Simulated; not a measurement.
A single-point calculation of a free-standing MoSi2N4-type monolayer of WSi2N4 with the program, at the level r2SCAN. The cell was relaxed with r2SCAN and then strained (uniaxial -1.0 % along x, other directions held), with the atoms relaxed again with r2SCAN; k points keep the names of the unstrained zone.

```yaml
crystal:
  lattice:
    - [2.8668314043, 0.0, 0.0]
    - [-1.4334157021, 2.5078270954, 0.0]
    - [0.0, 0.0, 37.7607894608]
  atoms:
    - { symbol: W, position: [0.001450428, 0.0029008561, 0.3442724632] }
    - { symbol: "N", position: [0.3343450721, 0.6686901442, 0.3775221091] }
    - { symbol: "N", position: [0.3343450721, 0.6686901442, 0.3110228173] }
    - { symbol: Si, position: [0.332976379, 0.665952758, 0.4234522837] }
    - { symbol: Si, position: [0.332976379, 0.665952758, 0.2650926427] }
    - { symbol: "N", position: [0.6652866682, 0.3305733365, 0.436651086] }
    - { symbol: "N", position: [0.6652866682, 0.3305733365, 0.2518938404] }
  periodic: [true, true, false]
kpoints:
  mp_grid: { grid: [12, 12, 1] }
  band_path:
    path:
      - [0.0, 0.0, 0.0]
      - [0.5, 0.0, 0.0]
      - [0.3333333333, 0.3333333333, 0.0]
      - [0.330729, 0.333333, 0.0]
    npoints: 1
hamiltonian:
  xc: r2scan
scf:
  occupations: { method: fixed }
  n_extra_bands: 5
output:
  forces: true
  stress: true
  eigenvalues: true
```

Some lines of the output have been replaced by numbered gaps.
```
scf.n_extra_bands = 5 over 21 filled bands (N_el = 42.0): the run solves 26 bands
Functional definition: r2SCAN
Crystal: 7 atoms, lattice volume = 271.482 Å³
[1]
[2]
SCF 1 converged in 8 iterations: F = -13222.377652 eV  dr2 = 1.58e-8
Free energy (F): -13222.377652 eV
[3]
--- Per-component energies (eV) ---
  E_band       = -890.522019
  E_kinetic    = 1083.332591
  E_local      = -153184.638205
  E_nonlocal   = 226.580606
  E_hartree    = 75936.864542
  E_xc         = -598.300613
  E_vxc        = -709.134695
  E_paw        = -10148.941960
  E_vpaw       = -218.393569
  E_vtau       = 37.974092
  E_ewald      = 73463.584424
  E_core_change = -0.859073
--- 2D stress c σ (N/m, compression-positive) ---
        6.160748       0.000000       0.000000
        0.000000       1.696638       0.000000
        0.000000       0.000000       0.000000
  P = ½ c Tr σ = 3.9287 N/m
--- Band table (eV; the first three rows and the last of 43) ---
[4]
```

The rows of the band table are 0: (0, 0, 0) = Γ, 1: (0, 0.083, 0), 2: (0, 1/6, 0), 42: (-1/2, 1/4, 0).

Q: What stood in the gaps? They hold the Fermi energy and the band table, cutoff and plane waves at Γ, the symmetry found.

A:
```
[1]
Basis set: ecut = 500 eV, 6821 PW (Γ)
[2]
Symmetry: 4 space group operations
Space group: Amm2 (ITA 38)
[3]
Fermi energy:    -5.235726 eV
[4]
  k-point 0: bands = […, -9.4455, -9.3359, -8.1366, -8.0735, -8.0721, -5.2357, -2.1409, -2.0044, -1.2452 (-1.2452°), -1.1890, …]
  k-point 1: bands = […, -9.5704, -9.3166, -8.3744, -8.2146, -7.8811, -5.3968, -2.2557, -2.0022, -1.3486 (-1.3486°), -0.9825, …]
  k-point 2: bands = […, -9.3065, -9.0270, -8.6536, -8.5689, -7.9310, -5.9272, -2.1983, -1.9674, -1.2429 (-1.2429°), -0.4722, …]
  k-point 42: bands = […, -10.9654, -9.3038, -8.5719, -8.2458, -8.1384, -6.2957, -2.0703, -0.2166, -0.2069, 0.3296, …]
```
Only the leading digits can be foreseen; the rest is this run's record.

Command: `dft run input.yaml --threads 2 --pin off --max-ram 20275MiB --backend cpu --events-out ev --progress --plain --runs-dir out`.

Q: It ran on 2 threads of AMD EPYC 7R13 Processor (Zen 3) (shared host), load about 1.4 per core. About how long did it take, and how much host memory at the peak?

A: About 30 s, with a peak of 1.4 GiB.

The cell comes from a prototype generator: it can be a known phase or a hypothetical one. Spin polarisation is off.

Spin-orbit coupling is left out, which matters wherever the heavy atoms make up the band edges.
